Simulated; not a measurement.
**Relaxation: BaGaSiO**

Launch command:

```bash
dft run input.yaml --threads 2 --pin off --max-ram 3584MiB --backend cpu --events-out ev --progress --plain --runs-dir out
```

Input:

```yaml
crystal:
  lattice:
    - [2.185041, 3.784602, 0.0]
    - [-2.185041, 3.784602, 0.0]
    - [0.0, 0.0, 5.232222]
  atoms:
    - { symbol: Si, position: [0.3333, 0.3334, 0.4437] }
    - { symbol: Ba, position: [0.0, 0.0, 0.0] }
    - { symbol: Ga, position: [0.6667, 0.6666, 0.5432] }
    - { symbol: O, position: [0.6667, 0.6666, 0.873] }
  symmetry: { tolerance: 0.0003 }
kpoints:
  mp_grid: { grid: [8, 8, 6], shift: [0, 0, 0] }
magnetization:
  spin_polarized: false
scf:
  occupations: { method: methfessel_paxton, width: 0.108 }
  lower_state_search: "off"
hamiltonian:
  pseudopotentials: { kind: paw }
  xc: pbe
basis:
  ecutwfc: 420
  fft_grid_basis: typed
relax:
  max_steps: 40
  cell: { p_target: 0.0 }
  f_tol: 0.03
output:
  forces: true
  stress: true
  eigenvalues: true
  bader: true
  populations: true
  elf: true
  write_potential: true
  volumetric_format: npy
  dos:
    e_range: [-12, 8]
    de: 0.05
    projected: { site_lists: { Ba: [Ba], Ga: [Ga], O: [O], Si: [Si] } }
  write_density: true
checkpoint:
  read: saved_state
```

Origin of the cell: a known structure type with other elements, at an estimated volume, so it need not be a known compound.

The saved state is a converged single point of the same cell.

Steps («new basis» is an SCF on plane waves selected anew at the same cell):

```
step  ΔF (meV/atom)  max force component (eV/Å)  P (GPa)  volume (Å³)  SCF iterations   step was
   1            0.0                       3.281     4.92        86.54               7   accepted
   2          -58.4                       1.834     1.78        90.16               8   accepted
   3          -94.9                       0.584     0.73        90.89               8   accepted
   4          -96.4                       0.280    -0.34        94.27               9   accepted
   5         -103.0                       0.054    -0.05        92.31               9   accepted
   6         -103.2                       0.043     0.00        92.21               7   accepted
   7         -103.2                       0.010    -0.01        92.17               6   accepted
   8         -109.4                       0.018     0.34        92.17              10  new basis
   9         -110.4                       0.013     0.01        93.15               7   accepted
  10         -110.5                       0.012     0.11        93.30               7   accepted
  11         -110.5                       0.008    -0.01        93.64               7   accepted
  12         -110.5                       0.024     0.00        93.61              11   accepted
  13         -110.9                       0.022     0.01        93.61               8  new basis
```

Step 1, with forces in eV/Å:

```xyz
4
Lattice="2.185 3.785 0.000 -2.185 3.785 0.000 0.000 0.000 5.232" Properties=species:S:1:pos:R:3:forces:R:3 pbc="T T T" step=1
Si    0.000    2.523    2.322    0.000    0.000   -0.191
Ba    0.000    0.000    0.000    0.000    0.000    0.051
Ga    0.000    5.046    2.842    0.000    0.000   -3.141
O     0.000    5.046    4.568    0.000    0.000    3.281
```

Step 2, with forces in eV/Å:

```xyz
4
Lattice="2.178 3.772 0.000 -2.178 3.772 0.000 0.000 0.000 5.487" Properties=species:S:1:pos:R:3:forces:R:3 pbc="T T T" step=2
Si    0.000    2.515    2.393    0.000    0.000    0.010
Ba    0.000    0.000    0.019    0.000    0.000    0.000
Ga    0.000    5.030    3.006    0.000    0.000   -1.834
O     0.000    5.030    4.788    0.000    0.000    1.823
```

Step 3, with forces in eV/Å:

```xyz
4
Lattice="2.138 3.703 0.000 -2.138 3.703 0.000 0.000 0.000 5.742" Properties=species:S:1:pos:R:3:forces:R:3 pbc="T T T" step=3
Si    0.000    2.468    2.464    0.000    0.000    0.203
Ba    0.000    0.000    0.040    0.000    0.000   -0.043
Ga    0.000    4.937    3.157    0.000    0.000   -0.584
O     0.000    4.937    5.019    0.000    0.000    0.423
```

Step 4, with forces in eV/Å:

```xyz
4
Lattice="2.130 3.690 0.000 -2.130 3.690 0.000 0.000 0.000 5.997" Properties=species:S:1:pos:R:3:forces:R:3 pbc="T T T" step=4
Si    0.000    2.460    2.703    0.000    0.000   -0.222
Ba    0.000    0.000   -0.059    0.000    0.000    0.225
Ga    0.000    4.919    3.305    0.000    0.000   -0.280
O     0.000    4.919    5.205    0.000    0.000    0.277
```

Step 5, with forces in eV/Å:

```xyz
4
Lattice="2.115 3.664 0.000 -2.115 3.664 0.000 0.000 0.000 5.956" Properties=species:S:1:pos:R:3:forces:R:3 pbc="T T T" step=5
Si    0.000    2.442    2.615    0.000    0.000   -0.025
Ba    0.000    0.000    0.033    0.000    0.000   -0.036
Ga    0.000    4.885    3.258    0.000    0.000    0.007
O     0.000    4.885    5.172    0.000    0.000    0.054
```

Step 6, with forces in eV/Å:

```xyz
4
Lattice="2.117 3.667 0.000 -2.117 3.667 0.000 0.000 0.000 5.939" Properties=species:S:1:pos:R:3:forces:R:3 pbc="T T T" step=6
Si    0.000    2.445    2.604    0.000    0.000   -0.007
Ba    0.000    0.000    0.028    0.000    0.000   -0.012
Ga    0.000    4.889    3.251    0.000    0.000   -0.024
O     0.000    4.889    5.163    0.000    0.000    0.043
```

Step 8, with forces in eV/Å:

```xyz
4
Lattice="2.118 3.669 0.000 -2.118 3.669 0.000 0.000 0.000 5.931" Properties=species:S:1:pos:R:3:forces:R:3 pbc="T T T" step=8
Si    0.000    2.446    2.601    0.000    0.000   -0.002
Ba    0.000    0.000    0.025    0.000    0.000   -0.001
Ga    0.000    4.892    3.244    0.000    0.000   -0.015
O     0.000    4.892    5.160    0.000    0.000    0.018
```

Step 10, with forces in eV/Å:

```xyz
4
Lattice="2.108 3.651 0.000 -2.108 3.651 0.000 0.000 0.000 6.063" Properties=species:S:1:pos:R:3:forces:R:3 pbc="T T T" step=10
Si    0.000    2.434    2.657    0.000    0.000   -0.012
Ba    0.000    0.000    0.022    0.000    0.000    0.001
Ga    0.000    4.868    3.337    0.000    0.000    0.006
O     0.000    4.868    5.260    0.000    0.000    0.005
```

Step 12, with forces in eV/Å:

```xyz
4
Lattice="2.105 3.645 0.000 -2.105 3.645 0.000 0.000 0.000 6.102" Properties=species:S:1:pos:R:3:forces:R:3 pbc="T T T" step=12
Si    0.000    2.430    2.660    0.000    0.000    0.020
Ba    0.000    0.000    0.027    0.000    0.000   -0.021
Ga    0.000    4.860    3.369    0.000    0.000    0.024
O     0.000    4.860    5.292    0.000    0.000   -0.023
```

Step 13, with forces in eV/Å:

```xyz
4
Lattice="2.105 3.645 0.000 -2.105 3.645 0.000 0.000 0.000 6.102" Properties=species:S:1:pos:R:3:forces:R:3 pbc="T T T" step=13
Si    0.000    2.430    2.660    0.000    0.000    0.020
Ba    0.000    0.000    0.027    0.000    0.000   -0.021
Ga    0.000    4.860    3.369    0.000    0.000    0.022
O     0.000    4.860    5.292    0.000    0.000   -0.022
```

```
Free energy lowered by  : 110.9 meV/atom
Volume change           : 8.18 %
Final pressure          : 0.01 GPa
Relaxation steps listed : 13
```

Caveats: no moments, though an odd count or open d shells may carry them; the relaxation held the start's symmetry, so the end may be a saddle point.

Time: 3.5 min on 2 threads of AMD EPYC 7R43 64-Core Processor (Zen 3), on a shared host, peak memory 0.53 GiB, from a saved density.
